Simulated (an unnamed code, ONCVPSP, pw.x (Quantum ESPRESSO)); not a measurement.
**Mo: does the ONCV potential hold in the solid?**

Mo, optimised norm-conserving Vanderbilt (ONCV), made with ONCVPSP 4.0.1.1 (patched build) (PBE, scalar-relativistic). Core [Ar] 3d10, reference 4s2 4p6 4d5 5s0.75 (charge +0.25). Waves: 4s+5s: rc 2.15 bohr, ncon 4, nbas 7, qcut 5.6 1/bohr, 2 projectors; 4p: rc 1.90 bohr, ncon 3, nbas 7, qcut 5.9 1/bohr, 1 projector; 4d: rc 2.65 bohr, ncon 3, nbas 8, qcut 6.9 1/bohr, 2 projectors, debl 3 Ha. Local part: polynomial inside 1.45 bohr (lpopt 4, dvloc0 0 Ha). Core correction: Teter function, fcfact 2.5, rcfact 1.55.

Atomic tests: cutoffs needed: 14 Ha and 16 Ha (the cutoffs (Ha) at which the residual kinetic energy of the hardest occupied pseudo-wave falls to 1 and 0.1 mHa per electron); ghost test: no bound ghost flagged; no localised positive-energy state flagged; largest excitation error: +38 meV (all-electron minus pseudo) for 4s2 4p6 4d4 5s1 5p1, out of 4 test configurations.

Crystal test: bcc Mo in pw.x 7.5, no spin, 15³ k-points, Fermi–Dirac smearing 0.01 Ry, cutoffs 50/200 Ry. The reference is all-electron LAPW (unnamed code) with the same functional, mesh and smearing; V0 and B0 come from Birch–Murnaghan fits to the pressures at five volumes. Errors are pseudo minus all-electron; Δ is the rms difference of the E(V) curves that follow from these fits, minima aligned, over ±6 % about the mean V0. Mesh and smearing are coarse, so the numbers serve the comparison and aren't converged zero-temperature values; the lattice is a test structure that the element need not adopt.

```tsv
V (Å³/atom)	P all-electron (GPa)	P pseudo (GPa)
15.012	14.82	15.17
15.407	6.93	7.22
15.802	-0.00	0.22
16.197	-6.08	-5.92
16.592	-11.41	-11.29
```

All-electron: a0 = 3.162 Å (V0 = 15.80 Å³/atom), B0 = 259.2 GPa.

Pseudopotential: mean pressure error (GPa): +0.23; a0 (Å): 3.163; a0 error (%): +0.03; B0 error (%): +0.6; Δ (meV/atom): 0.8.

Problem. At the middle volume, how do free energy and pressure move when the wave cutoff is lowered (ecutrho kept at four times it)?

Solution.

```tsv
cutoff (Ry)	shift of F (meV/atom)	shift of P (GPa)
22	+1275.2	-70.71
30	+46.1	-4.26
40	+1.0	-0.08
```

The run at the middle volume (120 k-points, 9 iterations) took about 22 s on one core of a shared host (Neoverse-N1, 64 threads, 124 GiB, load 55).
